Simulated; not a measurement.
These are results of DFT PBE, scalar-relativistic, plane waves, PAW, and for the lanthanide a 4f-in-core norm-conserving potential, in the program, not measurements. Settings: cutoff 660 eV, Γ-centred meshes spaced at most about 0.3 Å⁻¹, and about 0.25 Å⁻¹ or finer for metals (2π included), Gaussian smearing. No spin polarisation.

These are static total energies at zero pressure.

Compare these two cells of PrGa2Sb3, each relaxed at this level.

A.

```xyz
6
Lattice="6.2444 0.0000 0.0000 -3.1222 5.4078 0.0000 0.0000 0.0000 4.9115" Properties=species:S:1:pos:R:3 pbc="T T T"
Pr    0.0000    0.0000    0.0000
Ga    0.0000    3.6052    0.0000
Ga    3.1222    1.8026    0.0000
Sb    3.1222    0.0000    2.4557
Sb    1.5611    2.7039    2.4557
Sb   -1.5611    2.7039    2.4557
```

B.

```xyz
6
Lattice="-2.9423 2.9423 5.3398 2.9423 -2.9423 5.3398 2.9423 2.9423 -5.3398" Properties=species:S:1:pos:R:3 pbc="T T T"
Pr    0.0000    0.0000    5.3398
Ga    0.0000    2.9423    0.0000
Ga    2.9423    0.0000    0.0000
Sb    0.0000    2.9423    2.6699
Sb    2.9423    0.0000    2.6699
Sb    0.0000    0.0000    0.0000
```

Question: Which form is favoured at zero pressure, and by what margin per atom?

Answer: A is lower, by 209 meV/atom. A has space group P6/mmm (No. 191), 27.6 Å³/atom and no gap on its mesh; B has space group I4/mmm (No. 139), 30.8 Å³/atom and no gap. Counting Sb atoms around Ga and Pr (those within 1.25 times the shortest such distance or 1.15 times the sum of covalent radii; a plus sign parts nearer from farther groups), A has Pr 12, Ga 6 and B has Pr 12, Ga 2+2. The denser one is the lower, and pressure would at first widen the difference. In A, around Pr lie 6 Ga at 3.61 Å and 12 Sb at 3.97 Å; Ga is surrounded by 6 Sb at 3.05 Å, 3 Ga at 3.61 Å and 3 Pr at 3.61 Å; Sb has 4 Ga at 3.05 Å, 4 Sb at 3.12 Å and 4 Pr at 3.97 Å. In B, Pr has 4 Ga at 2.94 Å and 12 Sb at 3.97–4.16 Å; Ga has 2 Sb at 2.67 Å, 2 Pr at 2.94 Å and 2 Sb at 2.94 Å; Sb on a site of symmetry -4m2 is surrounded by 2 Ga at 2.67 Å; 1 more site not described. Both come from invented guesses. The lowest form computed isn't among them: it has space group P-4m2 (No. 115), 26.5 Å³/atom and lies 273 meV/atom below the best shown.

Spin–orbit coupling, which can matter for Sb, is left out. Cells relaxed within their symmetry can be saddle points. Some structure types and database cells were kept out of the candidates from the start, so a known form may be missing.

The lanthanide is trivalent by construction, without f bands, f moments or other valences.
